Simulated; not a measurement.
SrClBr as a Janus 1T monolayer was relaxed with 4 functionals in a PAW code, cell and atoms free, the symmetry of the start kept (meshes: PBE 6×6×1, r2SCAN 6×6×1, PBEsol 6×6×1, LDA 6×6×1). No spin polarisation and no zero-point or thermal motion; the cell was built from a prototype and may be hypothetical.

The PBE result:
```xyz
3
Lattice="4.5205 0.0000 0.0000 -2.2603 3.9149 0.0000 0.0000 0.0000 30.8879" Properties=species:S:1:pos:R:3 pbc="T T F"
Sr    0.0000    0.0000    9.0869
Cl    0.0000    2.6099   10.4402
Br    2.2603    1.3050    7.4729
```
The sheet repeats along a and b alone.

The sheet's in-plane cell has a = 4.521 Å, b = 4.521 Å (γ = 120.0°), and its outermost atoms lie 2.97 Å apart along the normal. Sr has 3 Cl at 2.94 Å and 3 Br at 3.07 Å; Cl has 3 Sr at 2.94 Å; Br has 3 Sr at 3.07 Å.

Q: Order the functionals by the relaxed area, smallest first.
A. PBE
B. PBEsol
C. LDA
D. r2SCAN

A: C (5.50 Å²/atom), B (5.70 Å²/atom), D (5.83 Å²/atom), A (5.90 Å²/atom).

Q: What lattice does PBEsol give?

A: a = 4.442 Å; the area differs by -3.5 % from PBE's. Around Sr lie 3 Cl at 2.89 Å and 3 Br at 3.02 Å; around Cl lie 3 Sr at 2.89 Å; around Br lie 3 Sr at 3.02 Å.

Q: What lattice does LDA give?

A: a = 4.366 Å; the area differs by -6.7 % from PBE's. Around Sr lie 3 Cl at 2.85 Å and 3 Br at 2.98 Å; around Cl lie 3 Sr at 2.85 Å; around Br lie 3 Sr at 2.98 Å.

Q: Held at the r2SCAN cell, what mean stress do LDA and PBE find, and does its sign point to their own minimum?

A: Yes. LDA -1.42 N/m, and its relaxed area is -5.6 % from r2SCAN's; PBE +0.28 N/m, and its relaxed area is +1.2 % from r2SCAN's. Compression counts positive, so a positive stress asks for a larger cell.

Wall times with 3 atoms in the input: LDA single point, 5.7 s; PBE relaxation, 8.7 s; PBE band structure, 9.5 s; LDA relaxation, 17 s; PBEsol relaxation, 19 s; r2SCAN relaxation, 54 s. They ran on 4 threads of Intel Xeon 6975P-C (Granite Rapids), where recorded. This isn't a like-for-like benchmark. Some hosts were shared, so the times are rough. The program was a development build.
